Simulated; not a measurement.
Method: DFT PBE, scalar-relativistic, plane waves, PAW. Cutoff 420 eV, Γ-centred meshes of about 0.25 Å⁻¹ or finer for metals and 0.3 Å⁻¹ for insulators (2π included), Gaussian smearing. No spin polarisation.

Structures of SiF₇, relaxed with PBE:

A.

Space group P-6 (No. 174). a = 5.362 Å, b = 5.362 Å, c = 6.817 Å, α = 90.00°, β = 90.00°, γ = 120.00°
| atom | site | symmetry | x | y | z |
| --- | --- | --- | --- | --- | --- |
| Si | 1a | -6.. | 0.0000 | 0.0000 | 0.0000 |
| F | 2i | 3.. | 0.6667 | 0.3333 | 0.6027 |
| F | 3j | m.. | 0.3052 | 0.0057 | 0.0000 |
| F | 2g | 3.. | 0.0000 | 0.0000 | 0.7523 |

B.

Space group P23 (No. 195). a = 7.829 Å, b = 7.829 Å, c = 7.829 Å, α = 90.00°, β = 90.00°, γ = 90.00°
| atom | site | symmetry | x | y | z |
| --- | --- | --- | --- | --- | --- |
| Si | 1b | 23. | 0.5000 | 0.5000 | 0.5000 |
| Si | 1a | 23. | 0.0000 | 0.0000 | 0.0000 |
| F | 4e | .3. | 0.3837 | 0.3837 | 0.6163 |
| F | 6g | 2.. | 0.5000 | 0.0903 | 0.0000 |
| F | 4e | .3. | 0.8838 | 0.8838 | 0.1162 |

With PBE the energies per atom relative to A are: B −136 meV.

**Question.** Does r2SCAN, as single points on these cells at 500 eV, keep the order?

**Answer.** The order stays B < A.

```tsv
cell	group	coarse PBE screen (meV/atom, to 10)	PBE, fine mesh (meV/atom)	r2SCAN at the PBE cell (meV/atom)	r2SCAN pressure (GPa)	gap PBE (eV)	gap r2SCAN (eV)
A	P-6	0	0	0	-2.1	0.00	0.00
B	P23	-110	-136	-163	-1.4	3.57	4.48
```

Energies count from A, gaps are read on the mesh, and pressure is positive in compression.

No dispersion correction is applied, so the spacing and binding between layers, chains or molecules are poorly described (P-6, P23), and this can change margins and order among such cells. Kohn–Sham gaps at this level usually fall short of measured ones. In P-6 an odd number of electrons in the primitive cell allows no gap without spin; a larger cell or a magnetic state could open one. A magnetic state wasn't ruled out in cells without spin, among them P-6. With atoms moved at random, B ended within 5 meV/atom of its own energy, in a cell of lower symmetry. Other cells relaxed within their symmetry can be saddle points.

Wall times, where recorded: r2SCAN single point (2 runs, 8 to 16 atoms), 52 to 64 s each; PBE cell relaxation (2 runs, 8 to 16 atoms), 44 to 75 s each; PBE single point (2 runs, 8 atoms), 62 to 63 s each. They ran on one thread of Arm Neoverse V2. Launch command: `dft run input.yaml --threads 1 --pin off --max-ram 2560MiB --backend cpu --events-out ev --progress --plain --runs-dir out`. Each time covers all that its run computed. The hosts were shared with other jobs. The program was a development build.
